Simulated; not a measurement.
The following input was run with an electronic-structure code.

```yaml
crystal:
  lattice:
    - [4.145875, 2.832919, 0.046771]
    - [-0.193941, 6.088165, 4.691996]
    - [4.416538, -3.215312, 4.695537]
  atoms:
    - { symbol: V, position: [0.8454453874, 0.6083826193, 0.7335312794] }
    - { symbol: V, position: [0.588886765, 0.052425598, 0.1396953803] }
    - { symbol: V, position: [0.8592523244, 0.7615354788, 0.07161326] }
    - { symbol: V, position: [0.4118559453, 0.843824297, 0.8990855441] }
    - { symbol: Sn, position: [0.1156263897, 0.2377561163, 0.9034547747] }
    - { symbol: Sn, position: [0.5329002874, 0.8811072444, 0.4985836129] }
    - { symbol: Sn, position: [0.0441187048, 0.4647688622, 0.3306551859] }
    - { symbol: Sn, position: [0.6322127996, 0.2655119267, 0.4627083576] }
    - { symbol: Au, position: [0.1301252103, 0.9127856412, 0.2806278904] }
    - { symbol: Au, position: [0.3862917199, 0.502143813, 0.7990739344] }
    - { symbol: Au, position: [0.9107430393, 0.9546173872, 0.7433418479] }
    - { symbol: Au, position: [0.56282824, 0.520925423, 0.1343641286] }
basis:
  ecutwfc: 420
kpoints:
  mp_grid: { grid: [8, 5, 5] }
hamiltonian:
  xc: pbe
scf:
  occupations: { method: gaussian, width: 0.1 }
  n_extra_bands: 8
output:
  forces: true
  stress: true
  eigenvalues: true
  populations: true
  dos:
    method: { smearing: { sigma: 0.1, scheme: gaussian } }
    projected: true
    de: 0.02
  write_density: true
  write_potential: true
  elf: true
  volumetric_format: npy
```

Run as
```bash
dft run input.yaml --threads 4 --pin off --max-ram 9216MiB --backend cpu --events-out ev --progress --plain --runs-dir out
```

Computed with DFT PBE, scalar-relativistic, plane waves, PAW.

Abridged output (iterations and final results):

```
SCF iter   1: F=—  HF=-88342.584387 eV  |F-HF|=—  |Δ(HF+E_count)|=         —  Δρ=1.76e-2  dr2=1.70e0  ethr=1.77e-3  ⟨swp⟩=5.6  Hψ=36637  notcnv=0
SCF iter   2: F=—  HF=-88342.511773 eV  |F-HF|=—  |Δ(HF+E_count)|=   7.26e-2  Δρ=5.58e-3  dr2=2.27e-1  ethr=9.22e-4  ⟨swp⟩=1.9  Hψ=12710  notcnv=0  defer=115
SCF iter   3: F=—  HF=-88342.495987 eV  |F-HF|=—  |Δ(HF+E_count)|=   1.58e-2  Δρ=1.53e-3  dr2=1.97e-2  ethr=1.23e-4  ⟨swp⟩=2.0  Hψ=10688  notcnv=0  defer=115
SCF iter   4: F=—  HF=-88342.493750 eV  |F-HF|=—  |Δ(HF+E_count)|=   2.24e-3  Δρ=5.95e-4  dr2=2.08e-3  ethr=1.07e-5  ⟨swp⟩=2.0  Hψ=11516  notcnv=0  defer=115
SCF iter   5: F=—  HF=-88342.493519 eV  |F-HF|=—  |Δ(HF+E_count)|=   2.31e-4  Δρ=2.34e-4  dr2=2.87e-4  ethr=1.13e-6  ⟨swp⟩=2.0  Hψ=13189  notcnv=0  defer=115
SCF iter   6: F=—  HF=-88342.493493 eV  |F-HF|=—  |Δ(HF+E_count)|=   2.59e-5  Δρ=8.68e-5  dr2=3.87e-5  ethr=1.56e-7  ⟨swp⟩=2.0  Hψ=13187  notcnv=0  defer=115
SCF iter   7: F=—  HF=-88342.493792 eV  |F-HF|=—  |Δ(HF+E_count)|=   2.98e-4  Δρ=3.93e-5  dr2=6.18e-6  ethr=2.10e-8  ⟨swp⟩=2.0  Hψ=11595  notcnv=0  defer=125
SCF iter   8: F=—  HF=-88342.493792 eV  |F-HF|=—  |Δ(HF+E_count)|=   1.70e-7  Δρ=1.41e-5  dr2=8.92e-7  ethr=3.36e-9  ⟨swp⟩=2.0  Hψ=11191  notcnv=0  defer=125
SCF iter   9: F=—  HF=-88342.493792 eV  |F-HF|=—  |Δ(HF+E_count)|=   1.69e-8  Δρ=6.23e-6  dr2=1.73e-7  ethr=4.85e-10  ⟨swp⟩=2.0  Hψ=13942  notcnv=0  defer=125
SCF iter  10: F=-88342.493792 eV  HF=-88342.493792 eV  |F-HF|=1.27e-8  |Δ(HF+E_count)|=   4.39e-9  Δρ=2.18e-6  dr2=2.00e-8  ethr=5.43e-11  ⟨swp⟩=13.0  Hψ=69356  notcnv=0
SCF 1 converged in 10 iterations: F = -88342.493792 eV  dr2 = 2.00e-8
SCF converged after 10 iterations
Free energy (F): -88342.493792 eV
Harris-Foulkes:  -88342.493792 eV  (|F-HF|=1.27e-8)
Internal energy: -88342.447141 eV  (E = F + TS)
E sigma→0 (E₀):  -88342.470466 eV
Entropy (-TS):   -0.046651 eV (-3.888 meV/atom)
Fermi energy:    14.424106 eV
--- Per-component energies (eV) ---
  E_band       = -2163.181126
  E_kinetic    = 4511.944990
  E_local      = -17479.139280  (includes V_loc(G=0)·N_el)
  E_nonlocal   = -11.477726
  E_hartree    = 8316.624242
  E_xc         = -2962.474950
  E_vxc        = -2144.881566  (∫ρ·V_xc dr)
  E_paw        = -59830.929857  (= ΣΔE_a)
  E_vpaw       = -3672.875045  (= ΣTr[D̂ρ^β])
  E_aug_tail   = 0.006768  (compensation charges beyond the density's cutoff)
  E_ewald      = -20887.001328
  E_smearing   = -0.046651  (= −TS)
--- Forces (eV/Å), atoms counted from 1 ---
  atom   1  V      0.00967437    -0.12760299    -0.03191175
  atom   2  V     -0.08709245     0.13045840    -0.01689677
  atom   3  V     -0.01201775    -0.07119747     0.04927000
  atom   4  V      0.05963294     0.05957837     0.04470561
  atom   5  Sn    -0.00575313     0.02349767     0.02042004
  atom   6  Sn     0.01225230    -0.03009015     0.00215180
  atom   7  Sn    -0.05461914    -0.04873080    -0.06756659
  atom   8  Sn     0.13604611     0.01078800    -0.01418984
  atom   9  Au    -0.00858298     0.01239620     0.02002161
  atom  10  Au     0.03713757     0.04941078    -0.01804812
  atom  11  Au     0.01059156    -0.03424330     0.02342791
  atom  12  Au    -0.09729473     0.02574996    -0.01133326
--- Stress (GPa, compression-positive) ---
       -0.118368       0.117252       0.181792
        0.117252       0.170566      -0.124509
        0.181792      -0.124509      -0.009721
  P = ⅓ Tr σ = 0.0142 GPa (0.142 kbar)
--- Band table (eV; the first three rows and the last of 101) ---
  k-point 0: bands = ["-91.5885", "-91.5737", "-91.5303", "-91.3899", "-49.7188", "-49.6908", "-49.4564", "-49.2230", "-43.1123", "-43.0507", "-43.0418", "-43.0238", "-43.0055", "-42.9820", "-42.9460", "-42.8735", "-42.8649", "-42.8589", "-42.8271", "-42.7555", "-24.1138", "-23.8598", "-23.7111", "-23.6927", "-23.6483", "-23.5649", "-23.4913", "-23.4052", "-23.2948", "-23.2035", "-22.6920", "-22.2169", "-7.1900", "-7.1415", "-7.1083", "-7.1031", "-7.0981", "-7.0732", "-7.0548", "-7.0083", "-6.9999", "-6.9951", "-6.9588", "-6.9497", "-6.8993", "-6.8955", "-6.8803", "-6.8662", "-6.8633", "-6.8504", "-6.8438", "-6.8349", "4.0855", "6.3200", "6.6196", "7.2567", "8.3178", "8.6933", "8.7637", "8.9 ...
  k-point 1: bands = ["-91.5885", "-91.5737", "-91.5303", "-91.3899", "-49.7188", "-49.6908", "-49.4564", "-49.2230", "-43.1123", "-43.0507", "-43.0417", "-43.0238", "-43.0055", "-42.9820", "-42.9460", "-42.8735", "-42.8650", "-42.8589", "-42.8271", "-42.7555", "-24.1138", "-23.8598", "-23.7112", "-23.6925", "-23.6484", "-23.5650", "-23.4913", "-23.4052", "-23.2948", "-23.2035", "-22.6920", "-22.2169", "-7.1899", "-7.1414", "-7.1087", "-7.1030", "-7.0977", "-7.0730", "-7.0546", "-7.0087", "-7.0002", "-6.9954", "-6.9569", "-6.9499", "-6.9002", "-6.8956", "-6.8806", "-6.8664", "-6.8627", "-6.8507", "-6.8439", "-6.8350", "4.1888", "6.0209", "6.6128", "7.3485", "8.3392", "8.6260", "8.8119", "8.9 ...
  k-point 2: bands = ["-91.5885", "-91.5737", "-91.5303", "-91.3899", "-49.7187", "-49.6909", "-49.4564", "-49.2230", "-43.1123", "-43.0507", "-43.0417", "-43.0238", "-43.0055", "-42.9820", "-42.9460", "-42.8734", "-42.8651", "-42.8588", "-42.8271", "-42.7555", "-24.1138", "-23.8598", "-23.7112", "-23.6923", "-23.6485", "-23.5651", "-23.4913", "-23.4052", "-23.2948", "-23.2035", "-22.6920", "-22.2169", "-7.1898", "-7.1414", "-7.1092", "-7.1029", "-7.0971", "-7.0727", "-7.0543", "-7.0095", "-7.0006", "-6.9956", "-6.9554", "-6.9490", "-6.9017", "-6.8956", "-6.8813", "-6.8667", "-6.8614", "-6.8514", "-6.8442", "-6.8350", "4.4264", "5.5231", "6.6506", "7.4517", "8.3704", "8.5600", "8.7720", "8.8 ...
  k-point 100: bands = ["-91.5885", "-91.5737", "-91.5303", "-91.3899", "-49.7169", "-49.6927", "-49.4566", "-49.2232", "-43.1114", "-43.0507", "-43.0415", "-43.0237", "-43.0054", "-42.9820", "-42.9460", "-42.8736", "-42.8650", "-42.8588", "-42.8271", "-42.7555", "-24.1134", "-23.8600", "-23.7140", "-23.6957", "-23.6447", "-23.5628", "-23.4931", "-23.4015", "-23.2915", "-23.2115", "-22.6930", "-22.2169", "-7.1871", "-7.1487", "-7.1139", "-7.1014", "-7.0863", "-7.0724", "-7.0604", "-7.0091", "-7.0026", "-6.9951", "-6.9562", "-6.9494", "-6.8983", "-6.8871", "-6.8768", "-6.8695", "-6.8635", "-6.8560", "-6.8484", "-6.8324", "5.4588", "5.8164", "6.5201", "7.2041", "8.2534", "8.4065", "8.7973", "8 ...
--- Löwdin populations: 12 sites ---
  site symbol q [e]
     0      V     12.6411
     1      V     12.5957
     2      V     12.7320
     3      V     12.7353
     4     Sn     14.4684
     5     Sn     14.3770
     6     Sn     14.3330
     7     Sn     14.2967
     8     Au     18.6567
     9     Au     18.6930
    10     Au     18.6872
    11     Au     18.6136
  spilling = 0.006360 (of n_electrons = 184.000000)
```

Self-consistency was reached.

It took 89 s on 4 threads of Intel(R) Xeon(R) Platinum 8259CL CPU @ 2.50GHz (Skylake/Cascade Lake) (shared host), peak memory 2.1 GiB.

Spin–orbit coupling is left out, which can shift energies with elements as heavy as these.